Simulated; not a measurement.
Computed with an electronic-structure code, DFT PBE, scalar-relativistic, plane waves, PAW. All cells share a 420 eV cutoff and Γ-centred k meshes spaced at most about 0.3 Å⁻¹ (about 0.25 or finer for metals, 2π included). No spin polarisation in the final relaxations.

All energies are static (0 K, no zero-point motion).

Two forms of YbHgH2 were relaxed alike.

1.

Space group I4/mmm (No. 139). a = 4.424 Å, b = 4.424 Å, c = 6.615 Å, α = 90.00°, β = 90.00°, γ = 90.00°
| atom | site | symmetry | x | y | z |
| --- | --- | --- | --- | --- | --- |
| Yb | 2b | 4/mmm | 0.5000 | 0.5000 | 0.0000 |
| Hg | 2a | 4/mmm | 0.0000 | 0.0000 | 0.0000 |
| H | 4c | mmm. | 0.0000 | 0.5000 | 0.0000 |

2.

Space group P4/mmm (No. 123). a = 4.288 Å, b = 4.288 Å, c = 3.388 Å, α = 90.00°, β = 90.00°, γ = 90.00°
| atom | site | symmetry | x | y | z |
| --- | --- | --- | --- | --- | --- |
| Yb | 1a | 4/mmm | 0.0000 | 0.0000 | 0.0000 |
| Hg | 1c | 4/mmm | 0.5000 | 0.5000 | 0.0000 |
| H | 2e | mmm. | 0.0000 | 0.5000 | 0.5000 |

Question: Which is lower in energy, and by how much?

Answer: Cell 1 is lower, by 74 meV/atom. Cell 1 has space group I4/mmm (No. 139), 16.2 Å³/atom and no gap on its mesh; cell 2 has space group P4/mmm (No. 123), 15.6 Å³/atom and no gap. Counting H atoms around Hg and Yb (those within 1.25 times the shortest such distance or 1.15 times the sum of covalent radii; the shortest distance is added where it is long for a bond), cell 1 has Yb 4, Hg 4 and cell 2 has Yb 8, Hg 8 from 2.7 Å. The lower one is the more open, so pressure narrows the difference. Both come from invented guesses. A third cell relaxed alike, in P4/mmm, lies 66 meV/atom below the lower of the two.

These runs have no spin–orbit coupling, which can matter for Hg. With hydrogen, zero-point motion can shift such differences by 10 meV/atom or more. The 4f shell of Yb is treated without a Hubbard U. Trial moments died out on the coarse mesh in I4/mmm and P4/mmm; another magnetic start might hold. Cells relaxed within their symmetry can be saddle points.

Wall-clock times with 4 atoms in the input, where recorded: PBE single point (4 runs), 2.3 to 17 s each; PBE cell relaxation (3 runs), 1.8 to 2.4 min each. They ran on one thread of Arm Neoverse V1. Launch command: `dft run input.yaml --threads 1 --pin off --max-ram 2560MiB --backend cpu --events-out ev --progress --plain --runs-dir out`. The times give a sense of scale, and aren't a controlled comparison. The hosts were shared, so the times are rough. The program was a development build.
